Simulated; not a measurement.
## OsSb2 in the CdI2-type structure

Level of theory: DFT, PBE, scalar-relativistic, no spin polarisation; plane waves to 420 eV with PAW datasets, 10×10×6 k-mesh, Gaussian smearing of 0.05 eV; PAW files: the program's generated set soft_2.

```cif
data_structure
_symmetry_space_group_name_H-M 'P-3m1'
_symmetry_Int_Tables_number 164
_cell_length_a 3.7091
_cell_length_b 3.7091
_cell_length_c 5.8889
_cell_angle_alpha 90.000
_cell_angle_beta 90.000
_cell_angle_gamma 120.000
_cell_volume 70.16
loop_
_atom_site_label
_atom_site_type_symbol
_atom_site_symmetry_multiplicity
_atom_site_Wyckoff_symbol
_atom_site_fract_x
_atom_site_fract_y
_atom_site_fract_z
_atom_site_occupancy
Os1 Os 1 a 0.00000 0.00000 0.00000 1
Sb1 Sb 2 d 0.33333 0.66667 0.27437 1
```

The start was a prototype's sites filled with these elements. The Crystallography Open Database lists the compound in space group Pnnm, so this is a trial structure.

Q: Which orbitals carry the states at the Fermi level, and how many states are there?

A: Within 0.1 eV of it: Os 5d 62 %, Sb 5p 32 % (shares among the projected shells). The density of states at the Fermi level is about 2.8 states/eV per cell, averaged over 0.3 eV.

Density of states (tetrahedra, averaged over 0.4 eV; states/eV per cell of 3 atoms; energy in eV from the Fermi level; projections on Löwdin-orthogonalised atomic orbitals, summed over sites):

```tsv
E	total	Sb 5p	Os 5d	Sb 5s	Os 6s
-5.65	0.53	0.34	0.10	0.02	0.07
-5.25	1.18	0.74	0.23	0.06	0.14
-4.85	1.61	0.99	0.37	0.09	0.15
-4.45	2.79	1.87	0.74	0.09	0.06
-4.05	1.67	0.97	0.56	0.07	0.04
-3.65	1.42	0.74	0.52	0.08	0.06
-3.25	2.53	1.02	1.32	0.09	0.06
-2.85	5.51	1.97	3.25	0.13	0.08
-2.45	2.40	1.05	1.14	0.12	0.04
-2.05	2.89	1.09	1.52	0.17	0.04
-1.65	3.24	1.03	2.02	0.10	0.02
-1.25	2.74	0.95	1.61	0.08	0.04
-0.85	1.50	0.59	0.80	0.05	0.03
-0.45	3.09	0.67	2.11	0.11	0.15
-0.05	2.70	0.84	1.64	0.08	0.10
0.35	2.00	0.87	0.94	0.08	0.06
0.75	1.72	0.93	0.61	0.09	0.04
1.15	1.55	0.90	0.49	0.08	0.04
1.55	1.26	0.78	0.35	0.06	0.02
1.95	1.09	0.76	0.23	0.05	0.01
2.35	1.58	0.90	0.42	0.10	0.08
2.75	2.00	1.10	0.54	0.12	0.11
3.15	1.80	0.99	0.46	0.07	0.10
3.55	1.62	0.89	0.37	0.05	0.10
3.95	1.55	0.89	0.32	0.04	0.08
4.35	1.51	0.86	0.29	0.03	0.08
4.75	1.45	0.81	0.27	0.03	0.08
5.15	0.99	0.42	0.13	0.03	0.11
```

 Spin–orbit coupling, which matters for such heavy elements, is left out.

Timing: the PBE single point behind this (3 atoms in its input) took 28 s on 2 threads of Arm Neoverse V1, with a peak memory of 0.54 GiB. Command: `dft run input.yaml --threads 2 --pin off --max-ram 2662MiB --backend cpu --events-out ev --progress --plain --runs-dir out`. The host was shared, and the program was a development build.
